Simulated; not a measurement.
Start of a relaxation of MgZrH₄:

```
Mg Zr H
1.0
     2.29906   -3.86004    0.00000
     2.29906    3.86004    0.00000
     0.00000    0.00000    3.66751
Mg Zr H
1 1 4
Direct
  0.50000 0.50000 0.00000
  0.00000 0.00000 0.50000
  0.16832 0.83168 0.00000
  0.83168 0.16832 0.00000
  0.00000 0.50000 0.50000
  0.50000 0.00000 0.50000
```

Computed with an electronic-structure code, DFT PBE, scalar-relativistic, plane waves, PAW. Cutoff 420 eV, Gaussian smearing, Γ-centred meshes. Cell and atoms relax first on a coarse mesh, the cell is then made exact in the group found at 0.06 to 0.08 Å, and last on a converged mesh; the steps can't lower the symmetry of their start. No spin polarisation.

A guess keeps its type if space group and coordination stay and the shape of the cell changes little (axis ratios within about 15 %, angles within 6°); the volume may change.

Problem. Does it keep its structure type, or change into something else?

Solution. It doesn't keep its type. The symmetry stays Cmmm (No. 65). The volume per atom shrinks by 11.9 %, from 10.8 to 9.6 Å³. The shortest distance goes from 2.25 Å (Zr–H) to 1.86 Å (Mg–H). Counting neighbours within 15 % of an atom's shortest distance, the start has H 7/8, Mg 18, Zr 8 and the end H 4/6, Mg 2, Zr 8. In detail, at the end around Mg lie 2 H at 1.86 Å, 8 H at 2.67 Å, 4 H at 3.07 Å and 8 Zr at 3.34–3.38 Å; around Zr lie 8 H at 1.99–2.04 Å and 8 Mg at 3.34–3.38 Å; H on a site of symmetry 2mm is surrounded by 1 Mg at 1.86 Å, 1 H at 1.99 Å, 2 Zr at 1.99 Å and 4 H at 2.30 Å; 1 more site not described.

```xyz
6
Lattice="2.8549 -2.9081 0.0000 2.8549 2.9081 0.0000 0.0000 0.0000 3.4547" Properties=species:S:1:pos:R:3 pbc="T T T"
Mg    2.8549    0.0000    0.0000
Zr    0.0000    0.0000    1.7274
H     0.9970    0.0000    0.0000
H     4.7127    0.0000    0.0000
H     1.4274   -1.4540    1.7274
H     1.4274    1.4540    1.7274
```

Energies over the elements count from the elements' standard structures at the same level (H₂ as a molecule), with no fitted energy shifts.

Problem. At what energy does it end?

Solution. −0.20 eV/atom.

The last run used an 8×8×10 mesh (in the run's order of axes) for its 6-atom cell and Gaussian smearing of 0.10 eV. With hydrogen, zero-point motion can shift formation energies by some tens of meV/atom. A structure relaxed within its symmetry needn't be a true minimum. Another cell of the same search, in P4/mmm, lies 149 meV/atom lower, so this cell isn't the stable form at this level.

In counts of neighbours, a slash parts the counts of unlike sites.

Wall time of the runs with 6 atoms in the input, where recorded: PBE single point, 3.2 s; PBE cell relaxation (3 runs), 6 to 21 s each. They ran on one thread of Intel Xeon 6975P-C (Granite Rapids). Launch command: `dft run input.yaml --threads 1 --pin off --max-ram 2560MiB --backend cpu --events-out ev --progress --plain --runs-dir out`. Each time covers all that its run computed. The hosts were shared, and the program was a development build.
